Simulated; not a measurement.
Level of theory: DFT PBE, scalar-relativistic, plane waves, PAW. All cells share a 420 eV cutoff and Γ-centred k meshes spaced at most about 0.3 Å⁻¹ (about 0.25 or finer for metals, 2π included). No spin polarisation.

Each guess is relaxed in cell and atoms at zero pressure, on a coarse mesh first where it starts far from rest and then on a converged one. The steps can't lower the symmetry of the start, but it can rise. Energies are static (0 K, no zero-point motion).

Two unrelaxed guesses for Li₃B₂:

Guess 1.

```
CELL_PARAMETERS angstrom
3.44714 0.00000 0.00000
-1.72357 2.98531 0.00000
0.00000 0.00000 5.49909
ATOMIC_POSITIONS crystal
Li 0.33333 0.66667 0.58028
Li 0.66667 0.33333 0.41972
Li 0.00000 0.00000 0.00000
B 0.33333 0.66667 0.16483
B 0.66667 0.33333 0.83517
```

Guess 2.

```
CELL_PARAMETERS angstrom
3.53961 0.00000 0.00000
0.00000 3.53961 0.00000
0.00000 0.00000 3.53961
ATOMIC_POSITIONS crystal
Li 0.00000 0.50000 0.50000
Li 0.50000 0.00000 0.50000
Li 0.50000 0.50000 0.00000
B 0.00000 0.00000 0.00000
B 0.50000 0.50000 0.50000
```

**Question.** Which guess leads to the lower structure, and by how much?

**Answer.** Guess 1 ends lower, by 0.98 eV/atom. Guess 1: P-3m1 at 11.3 Å³/atom → P-3m1 at 13.0 Å³/atom; Guess 2: Pm-3m at 8.9 Å³/atom → Pm-3m at 13.7 Å³/atom. Counting B atoms around Li (those within 1.25 times the shortest such distance or 1.15 times the sum of covalent radii; a slash parts the counts of unlike sites), the end of guess 1 has Li 1/6 and the end of guess 2 has Li 2. The end of guess 1 holds B–B nets (shortest 1.92 Å); in the end of guess 2 the shortest B–B distance is 3.55 Å. End of guess 1. Conventional cell: a = 3.307 Å, c = 6.884 Å. Around Li on a site of symmetry 3m lies 1 B at 2.21 Å; Li on a site of symmetry -3m has 6 B at 1.91 Å; B is surrounded by 3 Li at 1.91 Å, 3 B at 1.92 Å and 1 Li at 2.21 Å. End of guess 2. Conventional cell: a = 4.095 Å. Li has 2 B at 2.05 Å, 4 B at 2.90 Å and 8 Li at 2.90 Å; B on its first site has 12 Li at 2.90 Å; B on its second site has 6 Li at 2.05 Å.

Ends held by symmetry can be saddle points. Neither end is the lowest form computed: that has space group Cmmm (No. 65) and lies 248 meV/atom below the better end. Even the lowest of the cells shown lies +0.17 eV/atom against the elements. Some structure types and database cells were kept out of the candidates from the start, so a known form may be missing.
